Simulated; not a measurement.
**Polymorphs of LuTlAu4**

The calculation used DFT PBE, scalar-relativistic, plane waves, PAW. All cells share a 420 eV cutoff and Γ-centred k meshes spaced at most about 0.3 Å⁻¹ (about 0.25 or finer for metals, 2π included). No spin polarisation.

Energies over the elements count from the elements' standard structures at the same level, with no fitted energy shifts.

These are static total energies at zero pressure. Only the structures computed here compete, so a lower one can exist. Spin–orbit coupling, which can matter for Au and Tl, is left out. Kohn–Sham gaps at this level usually fall short of measured ones. The missing spin–orbit coupling can work the other way here.

Invented guesses were relaxed alike, and ends that match in structure were merged. ΔE counts from the first row. Coordination counts all near atoms (those within 1.25 times the shortest distance at each site; a plus sign parts nearer from farther groups; a slash parts the counts of unlike sites). The ends were matched against large subsets of the Crystallography Open Database and the Materials Project, so a missing match doesn't prove that a structure is unreported.

```csv
#,reached from,type and space group,atoms,Å³/atom,coordination,ΔE (meV/atom),gap on mesh (eV),in databases
1,SmInPt4 type (F-43m),F-43m (No. 216),6,20.9,"Lu 16, Tl 16, Au 6+6",0,0.00,no match
2,random cell,P4/mmm (No. 123),6,28.4,"Lu 4, Tl 6, Au 2/4/6",467,0.00,no match
3,random cell,F-43m (No. 216),6,43.7,"Lu 4, Tl 12+6, Au 4",522,0.33,no match
4,RbAlF4 type (P4/mmm),P4/mmm (No. 123),6,34.5,"Lu 8+8, Tl 6, Au 2",1067,0.00,no match
```

The lowest: Space group F-43m (No. 216), cubic, a = 7.944 Å. Lu is surrounded by 12 Au at 3.29 Å and 4 Tl at 3.44 Å; Tl is surrounded by 12 Au at 3.29 Å and 4 Lu at 3.44 Å; around Au lie 6 Au at 2.80–2.81 Å, 3 Lu at 3.29 Å and 3 Tl at 3.29 Å. Its energy over the elements is −0.31 eV/atom. Whether it is stable depends on the other phases of the system, which aren't compared here. An observed structure of this formula, if there is one, may be missing.

```cif
data_structure
_symmetry_space_group_name_H-M 'F-43m'
_symmetry_Int_Tables_number 216
_cell_length_a 7.9441
_cell_length_b 7.9441
_cell_length_c 7.9441
_cell_angle_alpha 90.000
_cell_angle_beta 90.000
_cell_angle_gamma 90.000
_cell_volume 501.35
loop_
_atom_site_label
_atom_site_type_symbol
_atom_site_symmetry_multiplicity
_atom_site_Wyckoff_symbol
_atom_site_fract_x
_atom_site_fract_y
_atom_site_fract_z
_atom_site_occupancy
Lu1 Lu 4 a 0.00000 0.00000 0.00000 1
Tl1 Tl 4 d 0.25000 0.25000 0.75000 1
Au1 Au 16 e 0.87477 0.37477 0.87477 1
```

The second: Space group P4/mmm (No. 123), tetragonal, a = 3.995 Å, c = 10.670 Å. Around Lu lie 4 Au at 2.83 Å, 8 Au at 3.84 Å and 4 Lu at 4.00 Å; around Tl lie 6 Au at 2.73–2.83 Å; Au on a site of symmetry 4mm has 1 Au at 2.60 Å and 1 Tl at 2.73 Å; around Au on a site of symmetry 4/mmm lie 2 Au at 2.60 Å and 4 Lu at 2.83 Å; 1 more site not described. Counting all near atoms, the first has Lu 16, Tl 16, Au 6+6 and the second has Lu 4, Tl 6, Au 2/4/6. Cells relaxed within their symmetry can be saddle points. Some types were kept out of the candidates beforehand, so the set may lack a known form.
